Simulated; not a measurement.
# HfN/GaN/W: conductance against the thickness of the layer, part 3 of 7

Aim: the conductance of HfN/GaN/W junctions as the barrier thickens. The lower electrode is HfN rock salt(001), the upper one W bcc(001); the barrier is GaN zinc blende(001) (Ga and Ga faces). In the first transport cell, after relaxation, the nearest pair of electrode and barrier is Hf–Ga at 3.03 Å, at a slant, at the lower face and W–Ga at 2.83 Å, at a slant, at the upper one. All share a net of side 3.203 Å, which strains the lower electrode by +0.0 %, the upper one by +1.0 % and the barrier by -0.4 %, against typed lattice constants near PBE's. The first steps treat the bulk electrodes alone.

PBE DFT, plane waves, PAW files (the session's first sound run).

So far. Step 4 (Relaxation): The largest force component on a free atom ends at 0.025 eV/Å. At one or more of this run's solves the program warned of density in the dipole ramp over its bound, where dipole, forces and levels can be off.

### 5. T(E) of the junction

This step: PBE DFT, plane waves, PAW files; ballistic transmission by layer matching between semi-infinite leads.

System of this step: HfN/GaN/W. The cell holds 44 atoms: 16 N, 12 Hf, 5 Ga and 11 W. Cell: a = 3.203 Å, b = 3.203 Å, c = 68.360 Å, α = 90.0°, β = 90.0°, γ = 90.0°. Regions: left electrode, 24 atoms (12 N and 12 Hf); barrier, 9 atoms (5 Ga and 4 N); right electrode, 11 atoms (11 W). Vacuum lies along c.

The relaxed core is set between ideal electrode layers (this cell holds 9 atomic planes between the electrodes; where that differs from the relaxed slab, whole periods were copied in or cut out without a new relaxation), which the solver continues as semi-infinite leads. A wide energy window on a coarse mesh (10×10) shows where the Fermi level lies against the barrier's bands; the projected density of states shows how far the metals' states reach in.

input.yaml

```yaml
crystal:
  lattice:
    - [3.203, 0.0, 0.0]
    - [0.0, 3.203, 0.0]
    - [0.0, 0.0, 68.3600644751]
  atoms:
    - { symbol: "N", position: [0.5, 0.5, 0.1023989672] }
    - { symbol: Hf, position: [0.0, 0.0, 0.1023989672] }
    - { symbol: "N", position: [0.0, 0.0, 0.1357082688] }
    - { symbol: Hf, position: [0.5, 0.5, 0.1357082688] }
    - { symbol: "N", position: [0.5, 0.5, 0.1690175705] }
    - { symbol: Hf, position: [0.0, 0.0, 0.1690175705] }
    - { symbol: "N", position: [0.0, 0.0, 0.2023268721] }
    - { symbol: Hf, position: [0.5, 0.5, 0.2023268721] }
    - { symbol: "N", position: [0.5, 0.5, 0.2356361738] }
    - { symbol: Hf, position: [0.0, 0.0, 0.2356361738] }
    - { symbol: "N", position: [0.0, 0.0, 0.2689454754] }
    - { symbol: Hf, position: [0.5, 0.5, 0.2689454754] }
    - { symbol: "N", position: [0.5, 0.5, 0.302254777] }
    - { symbol: Hf, position: [0.0, 0.0, 0.302254777] }
    - { symbol: "N", position: [0.0, 0.0, 0.3355640787] }
    - { symbol: Hf, position: [0.5, 0.5, 0.3355640787] }
    - { symbol: "N", position: [0.5, 0.5, 0.3688733803] }
    - { symbol: Hf, position: [0.0, 0.0, 0.3688733803] }
    - { symbol: "N", position: [0.0, 0.0, 0.402182682] }
    - { symbol: Hf, position: [0.5, 0.5, 0.402182682] }
    - { symbol: "N", position: [0.5, 0.5, 0.4354919836] }
    - { symbol: Hf, position: [0.0, 0.0, 0.4354919836] }
    - { symbol: "N", position: [0.0, 0.0, 0.4667016512] }
    - { symbol: Hf, position: [0.5, 0.5, 0.4704067727] }
    - { symbol: Ga, position: [0.5, 0.0, 0.507970188] }
    - { symbol: "N", position: [0.0, 0.0, 0.5253186725] }
    - { symbol: Ga, position: [0.0, 0.5, 0.5418501204] }
    - { symbol: "N", position: [0.5, 0.5, 0.5586602218] }
    - { symbol: Ga, position: [0.5, 0.0, 0.5752476933] }
    - { symbol: "N", position: [0.0, 0.0, 0.5920621589] }
    - { symbol: Ga, position: [0.0, 0.5, 0.6086831257] }
    - { symbol: "N", position: [0.5, 0.5, 0.6254297065] }
    - { symbol: Ga, position: [0.5, 0.0, 0.6432882524] }
    - { symbol: W, position: [0.0, 0.5, 0.6680658447] }
    - { symbol: W, position: [0.5, 0.0, 0.6889068154] }
    - { symbol: W, position: [0.0, 0.5, 0.7120950618] }
    - { symbol: W, position: [0.5, 0.0, 0.7352833081] }
    - { symbol: W, position: [0.0, 0.5, 0.7584715545] }
    - { symbol: W, position: [0.5, 0.0, 0.7816598009] }
    - { symbol: W, position: [0.0, 0.5, 0.8048480473] }
    - { symbol: W, position: [0.5, 0.0, 0.8280362937] }
    - { symbol: W, position: [0.0, 0.5, 0.85122454] }
    - { symbol: W, position: [0.5, 0.0, 0.8744127864] }
    - { symbol: W, position: [0.0, 0.5, 0.8976010328] }
kpoints:
  mp_grid: { grid: [8, 8, 1] }
scf:
  occupations: { method: fermi_dirac, width: 0.1 }
  max_iter: 150
hamiltonian:
  xc: pbe
output:
  transmission:
    kmesh: [10, 10]
    e_range: [-4, 2]
    de: 0.1
    leads: [[10, 12], [38, 39]]
  dos: { projected: true, e_range: [-6, 5], de: 0.05 }
  write_potential: true
  write_density: true
  volumetric_format: npy
  elf: true
```

The run is started by

```bash
> dft run input.yaml --threads 8 --pin off --max-ram 24576MiB --backend cpu --events-out ev --progress --plain --runs-dir out
```

Numbers of over 12 decimals in the logs are rounded to 6 here.

Output:

```text
[...]
Crystal: 44 atoms, lattice volume = 701.320 Å³
Basis set: ecut = 420 eV, 13717 PW (Γ)
Bands: 367, of which v1, the nominal top of the filled ones, is band 306 counted from 1 (305 counted from 0)
Symmetry: 4 space group operations
[...]
k-points: 25 of 64
[...]
SCF iter   1: F=—  HF=-327987.448869 eV  |F-HF|=—  |Δ(HF+E_count)|=         —  Δρ=1.54e-2  dr2=7.23e2  ethr=1.77e-3  ⟨swp⟩=7.0  Hψ=36081  notcnv=0  defer=208
[...]
SCF iter  12: F=-327985.925352 eV  HF=-327985.925352 eV  |F-HF|=3.53e-8  |Δ(HF+E_count)|=  5.82e-10  Δρ=1.34e-6  dr2=4.86e-8  ethr=1.64e-11  ⟨swp⟩=13.2  Hψ=43918  notcnv=0
SCF 1 converged in 12 iterations: F = -327985.925352 eV  dr2 = 4.86e-8
[...]
transmission: 241 of 2376 steps passed
transmission: 477 of 2376 steps passed
[...]
transmission: 2376 of 2376 steps passed
WARN: The output density's exchange-correlation potential varies sharply where the density is thin. Do not read a vacuum level from v_tot or v_xc, or from such a field of the output density. On a cell that repeats whose density bears no net charge and no dipole along the vacuum's axis use v_es (v_loc + v_h of the components); under efield.dipole_correction with no amplitude use v_es + v_field, which holds any externa [...]
SCF converged after 12 iterations
Free energy (F): -327985.925352 eV
[...]
Internal energy: -327985.369561 eV  (E = F + TS)
E sigma→0 (E₀):  -327985.647457 eV
Entropy (-TS):   -0.555791 eV (-12.632 meV/atom)
Fermi energy:    16.011876 eV
[...]
--- Band table (eV; the first three rows and the last of 25) ---
  k-point 0: bands = [... 302 lower, 15.0978, 15.1005, 15.3606, 15.3860, 15.3865, 15.4291, 15.4752, 15.5547, ... 57 higher]
  k-point 1: bands = [... 302 lower, 15.3220, 15.3986, 15.4070, 15.4609, 15.7462, 15.8129, 15.8396, 15.8891, ... 57 higher]
  k-point 2: bands = [... 302 lower, 15.8109, 15.9046, 16.0269, 16.0594, 16.2867, 16.3138, 16.3616, 16.4086, ... 57 higher]
  k-point 24: bands = [... 302 lower, 15.3412, 15.5099, 15.6575, 15.7555, 16.0890, 16.1173, 16.2918, 16.4457, ... 57 higher]
--- Transmission ---
  basis      : 89 plane waves across, 66 finite elements along
  points     : 36, standing for a mesh of 10 x 10
  energies   : 61 from -4.000000 to 2.000000 eV about the Fermi level, 0.100000 eV apart; the leads are filled to 0.000000 eV, and channels, transmission and decay are at 0.000000 eV
  crystal 0  : N1Hf1, at the sites [10, 12], period 2.2770 Å, over 25.05 Å; its Hamiltonian steps by up to 8.8 meV
    offset         : up to 0.0000 Å between an atom of the period and one for which it stands
    channels       : 1.440000e0 a spin
    conductance    : none, the energies end too early or step too widely for 300 K: set another output.transmission.e_range or a lower de, or, where they end at an eighth of basis.ecutwfc, a higher one
    slowest decay  : 0.2592 /Å at (0.1000, 0.5000)
  crystal 1  : W1, at the sites [38, 39], period 1.5852 Å, over 15.85 Å; its Hamiltonian steps by up to 24.9 meV
[...]
channels       : 1.260000e0 a spin
[...]
slowest decay  : 0.0414 /Å at (0.3000, 0.3000)
  junction   : crystal 0 to crystal 1, 18.83 to 53.34 Å
    transmission   : 3.633195e-4 a spin
[...]
```

Wall time 2.8 min (8 threads of Intel Xeon 6975P-C (Granite Rapids), shared host); peak memory 13 GiB.

Reading the cycles: dr2 is the Hartree energy of the density residual (eV), the measure of convergence; HF is the Harris–Foulkes estimate of the energy, which meets the free energy F at convergence.

Numbers from this step:

```yaml
free_energy: -327985.9254 eV
fermi_energy: 16.01 eV
level_to_which_the_leads_are_filled: 0 eV from the Fermi level
transmission_at_the_fermi_level_a_spin_zone_mean: 3.63e-4
channels_of_the_lower_lead: 1.44
channels_of_the_upper_lead: 1.26
potential_step_in_the_lower_lead: 8.8 meV
potential_step_in_the_upper_lead: 24.9 meV
```

One spin. The transmission, zone mean by energy, zero at the Fermi level:

```csv
energy (eV),"transmission, zone mean"
-4.00,0.103
-3.70,0.0118
-3.40,0.00117
-3.10,2.1e-6
-2.90,2.3e-6
-2.60,2.6e-4
-2.30,1.1e-4
-2.00,2.7e-4
-1.90,0.00435
-1.70,0.00206
-1.60,0.00511
-1.40,0.00180
-1.30,0.00514
-1.10,0.00492
-0.90,0.00131
-0.60,0.00191
-0.50,0.00458
-0.30,4.6e-4
0.00,3.6e-4
0.30,2.8e-4
0.60,3.9e-4
0.90,4.9e-4
1.10,3.3e-4
1.40,0.00228
1.70,8.5e-4
1.80,0.0216
2.00,0.0122
```

One spin. The open channels, zone mean by energy, zero at the Fermi level:

| energy (eV) | lower lead | upper lead |
| --- | --- | --- |
| -4.00 | 0.81 | 0.87 |
| -3.70 | 0.28 | 0.83 |
| -3.40 | 0.26 | 1.39 |
| -3.10 | 0.1 | 2.21 |
| -2.90 | 0.15 | 2.21 |
| -2.60 | 0.31 | 2.11 |
| -2.30 | 0.31 | 2.27 |
| -2.00 | 0.47 | 3.27 |
| -1.70 | 0.59 | 2.91 |
| -1.40 | 0.71 | 1.87 |
| -1.10 | 0.71 | 1.54 |
| -0.90 | 0.95 | 1.3 |
| -0.60 | 1.15 | 1.38 |
| -0.30 | 1.16 | 0.94 |
| 0.00 | 1.44 | 1.26 |
| 0.30 | 1.48 | 1.74 |
| 0.60 | 1.52 | 1.84 |
| 0.90 | 1.8 | 2.4 |
| 1.10 | 1.64 | 2.4 |
| 1.40 | 1.68 | 2.8 |
| 1.70 | 1.69 | 2.8 |
| 2.00 | 2.19 | 2.66 |

Transmission over k1 and k2. At 0.0000 eV from the Fermi level; zeros and values more than six decades under the largest are shown at that floor.

log10 of the mean of each cell; the least values stand at a floor. Values, 10 rows by 10 columns:
```
-8.1 -8.1 -8.1 -8.1 -3.2 -8.1 -3.2 -8.1 -8.1 -8.1
-8.1 -8.1 -8.1 -8.1 -4.1 -8.0 -4.1 -8.1 -8.1 -8.1
-8.1 -8.1 -8.1 -3.7 -2.7 -8.1 -2.7 -3.7 -8.1 -8.1
-8.1 -3.5 -4.4 -2.9 -3.6 -2.1 -3.6 -2.9 -4.4 -3.5
-8.1 -8.1 -7.0 -8.1 -3.1 -5.6 -3.1 -8.1 -7.0 -8.1
-8.1 -3.5 -4.4 -2.9 -3.6 -2.1 -3.6 -2.9 -4.4 -3.5
-8.1 -8.1 -8.1 -3.7 -2.7 -8.1 -2.7 -3.7 -8.1 -8.1
-8.1 -8.1 -8.1 -8.1 -4.1 -8.0 -4.1 -8.1 -8.1 -8.1
-8.1 -8.1 -8.1 -8.1 -3.2 -8.1 -3.2 -8.1 -8.1 -8.1
-8.1 -8.1 -8.1 -8.1 -8.1 -8.1 -8.1 -8.1 -8.1 -8.1
```
Columns: k1 (b1) from -0.5 to 0.4; rows upwards: k2 (b2) from -0.5 to 0.4.

Open channels of the lower lead over k1 and k2. At 0.0000 eV from the Fermi level.

Ten even steps from '0' (0.00) to '9' (3.00):
```
6663303366
6663333366
6336636633
0336696633
0033969330
0336696633
6336636633
6663333366
6663303366
6666000666
```
Columns: k1 (b1) from -0.5 to 0.4; rows upwards: k2 (b2) from -0.5 to 0.4.

Open channels of the upper lead over k1 and k2. At 0.0000 eV from the Fermi level.

Ten even steps from '_' (0.00) to '@' (4.00):
```
________::++::______
________::##::______
______::++++++::____
@@::::++@@@@@@++::::
@@++##++@@@@@@++##++
@@::::++@@@@@@++::::
______::++++++::____
________::##::______
________::++::______
++______@@@@@@______
```
Columns: k1 (b1) from -0.5 to 0.4; rows upwards: k2 (b2) from -0.5 to 0.4.

Projected DOS an atom over height of the atomic layer and energy from the Fermi level. Layers: HfN HfN HfN HfN HfN HfN HfN HfN HfN HfN HfN HfN Ga N Ga N Ga N Ga N Ga W W W W W W W W W W W; projections on atoms miss part of the total, and the computed bands can run out at the top of the range; a column is the mean of 2 neighbouring layers, the last of those left over.

Values in states/eV, 22 rows by 16 columns, each cell a mean:
```
0.24 0.32 0.32 0.31 0.33 0.20 0.06 0.04 0.05 0.04 0.09 0.05 0.06 0.06 0.05 0.05
0.43 0.52 0.47 0.49 0.51 0.55 0.26 0.21 0.27 0.22 0.36 0.28 0.23 0.24 0.20 0.32
0.81 0.86 0.91 0.90 0.90 0.89 0.39 0.32 0.31 0.26 0.79 0.56 0.55 0.64 0.57 0.82
0.98 0.94 0.94 0.95 0.94 0.88 0.31 0.24 0.24 0.21 0.99 1.28 1.62 1.56 1.51 1.53
0.75 0.60 0.65 0.65 0.59 0.60 0.23 0.12 0.11 0.13 0.70 1.80 1.72 1.65 1.55 1.02
0.66 0.44 0.42 0.42 0.43 0.60 0.16 0.04 0.03 0.05 0.43 1.24 1.20 1.12 1.22 0.91
0.55 0.47 0.45 0.45 0.45 0.45 0.12 0.03 0.02 0.05 0.45 1.16 1.10 1.13 1.33 1.44
0.48 0.41 0.40 0.40 0.41 0.41 0.10 0.02 0.02 0.10 0.59 0.85 0.87 0.95 0.86 1.19
0.53 0.31 0.31 0.30 0.32 0.34 0.08 0.01 0.01 0.07 0.41 0.60 0.68 0.71 0.65 1.12
0.51 0.33 0.32 0.33 0.33 0.33 0.16 0.02 0.02 0.10 0.49 0.45 0.50 0.52 0.44 0.81
0.35 0.29 0.30 0.29 0.29 0.29 0.19 0.03 0.04 0.17 0.75 0.43 0.34 0.33 0.44 1.49
0.22 0.22 0.21 0.21 0.22 0.22 0.29 0.06 0.04 0.13 0.84 0.49 0.41 0.39 0.45 1.01
0.16 0.17 0.17 0.17 0.17 0.23 0.55 0.19 0.12 0.12 0.62 0.61 0.68 0.68 0.74 0.87
0.10 0.12 0.12 0.12 0.11 0.15 0.63 0.42 0.36 0.28 0.63 1.17 1.54 1.53 1.50 1.32
0.09 0.11 0.10 0.11 0.11 0.09 0.51 0.55 0.59 0.48 0.75 1.32 1.31 1.28 1.23 1.37
0.05 0.04 0.05 0.05 0.04 0.07 0.65 0.82 0.81 0.67 0.72 1.36 1.38 1.41 1.38 1.39
0.08 0.04 0.04 0.05 0.08 0.30 0.51 0.61 0.65 0.60 0.60 1.44 1.49 1.49 1.29 0.68
0.32 0.20 0.20 0.20 0.25 0.58 0.59 0.69 0.66 0.63 0.53 0.68 0.46 0.45 0.58 1.12
0.85 0.45 0.44 0.42 0.38 0.63 0.37 0.43 0.43 0.42 0.49 0.83 0.76 0.79 0.90 0.74
1.02 0.67 0.71 0.72 0.66 1.02 0.34 0.38 0.43 0.51 0.50 1.03 1.07 1.08 1.01 0.61
1.21 1.35 1.36 1.34 1.40 1.20 0.31 0.14 0.17 0.23 0.30 0.86 0.78 0.78 0.84 0.44
0.85 1.44 1.42 1.43 1.40 0.64 0.46 0.24 0.28 0.23 0.26 0.53 0.59 0.60 0.54 0.28
```
Columns: height of the atomic layer (Å) from 8.14 to 60.6 (not evenly spaced); rows upwards: energy from the Fermi level (eV) from -6 to 5.

ELF in the ca plane at fractional y = 0.000, with atoms of Hf and N and Ga and W within 0.2 Å of it. It is the smooth field of the valence electrons, not physical close to the nuclei.

Values, 5 rows by 16 columns, each cell a mean:
```
0.00 0.00 0.01 0.05 0.08 0.06 0.58 0.67 0.49 0.67 0.38 0.77 0.41 0.67 0.64 0.47
0.00 0.00 0.01 0.04 0.08 0.11 0.18 0.21 0.30 0.50 0.23 0.24 0.17 0.45 0.41 0.18
0.00 0.00 0.01 0.03 0.08 0.16 0.18 0.16 0.21 0.21 0.21 0.15 0.18 0.22 0.22 0.18
0.00 0.00 0.01 0.04 0.08 0.09 0.27 0.33 0.37 0.65 0.26 0.41 0.22 0.58 0.53 0.24
0.00 0.00 0.01 0.06 0.09 0.06 0.65 0.72 0.51 0.53 0.42 0.81 0.46 0.60 0.60 0.52
```
Columns run along c (16.0 Å, from fractional 0.00 to 0.23 of the cell), rows up along a (3.2 Å). Atoms in or near the plane, at fractional coordinates: Hf at (0.10, 0.00), N at (0.14, 0.00), Hf at (0.17, 0.00), N at (0.20, 0.00).

Electrostatic potential energy in the ca plane at fractional y = 0.000, with atoms of Hf and N and Ga and W within 0.2 Å of it. With pseudopotentials it is smooth inside the atoms' cores, unlike the true potential.

Values in eV, 5 rows by 16 columns, each cell a mean:
```
 18  17  13 -13   6  18  16  14  17  15   9  16  16   9  15  16
 19  13  -4   7  18  19   6  -4  14   1 -31   7   8 -31   0  12
 19  11  -6   3  19  19   2  -6  11  -9 -45   0   1 -44 -10   8
 19  15   0   7  17  18   9   1  16   7 -18  11  11 -18   6  14
 17  17  16 -23   0  18  17  16  17  16  14  16  17  14  16  17
```
Columns run along c (16.0 Å, from fractional 0.54 to 0.77 of the cell; values clipped at the 3rd and 97th percentile), rows up along a (3.2 Å). Atoms in or near the plane, at fractional coordinates: Ga at (0.58, 0.50), N at (0.59, 0.00), Ga at (0.64, 0.50), W at (0.69, 0.50), W at (0.74, 0.50).

Valence density in the ca plane at fractional y = 0.000, with atoms of Hf and N and Ga and W within 0.2 Å of it. It is the smooth field of the valence electrons, not physical close to the nuclei.

Ten steps, logarithmic in the rise over the least value, from '0' (0 e/Å³) to '9' (32 e/Å³), each cell a mean:
```
10000001345421000000000011111111111111111111
00000012233210000011111111123211111123211111
00000256421000000135631111355531111355531112
00001389720000000159951101355642112465541112
00001378621000000148841101356542111456531112
00000133222100000013321111244421111244421111
10000011234320000001111011111111111111111111
10000001345421000000000011111111111111111111
```
Columns run along c (16.0 Å, from fractional 0.54 to 0.77 of the cell), rows up along a (3.2 Å). Atoms in or near the plane, at fractional coordinates: Ga at (0.58, 0.50), N at (0.59, 0.00), Ga at (0.64, 0.50), W at (0.69, 0.50), W at (0.74, 0.50).

At the Fermi level the transmission is 3.6e-4, as a zone mean for one spin on this coarse mesh. At the Fermi level the layers of this cell's barrier hold from 0.010 to 0.40 states an eV and atom. In the worse lead the potential repeats within 24.9 meV, which the program lets pass.

(Part 3 of 7 ends here.)

[Logs are printed without paths, hosts, clocks, repeated set-up lines and the standing remarks that a program may print on its own settings, such as how far it seeks lower states.]

[Hosts, paths, dates, database ids (printed as entryN), source tags and the programs' standing remarks are cut or masked in the printed files.]
